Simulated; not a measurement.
**Equation of state of osmium, dhcp**

Computed with DFT, PBE, plane waves (420 eV) with PAW, scalar-relativistic.

The cell is scaled uniformly from the relaxed one, with fractional coordinates and shape fixed. Energies are extrapolated to zero smearing, pressures are those at the given smearing. Magnetic state: spin not included.

```tsv
V (Å³/atom)	E − E₀ (meV/atom)	P (GPa)
12.618	317.3	67.46
13.192	128.4	39.57
13.765	28.7	17.41
14.339	-0.1	-0.19
14.912	27.4	-14.14
15.486	99.4	-25.15
16.059	206.5	-33.80
```

Q: Fit a third-order Birch-Murnaghan equation.

A: V₀ = 14.32 Å³/atom, B₀ = 392 GPa, B₀′ = 4.8.

Time and hardware: 7 timed runs behind this (PBE equation of state; inputs of 4 atoms) took 7.8 to 9.7 s of wall time each (median 9.6 s), on one thread (processor not recorded). The program was a development build.
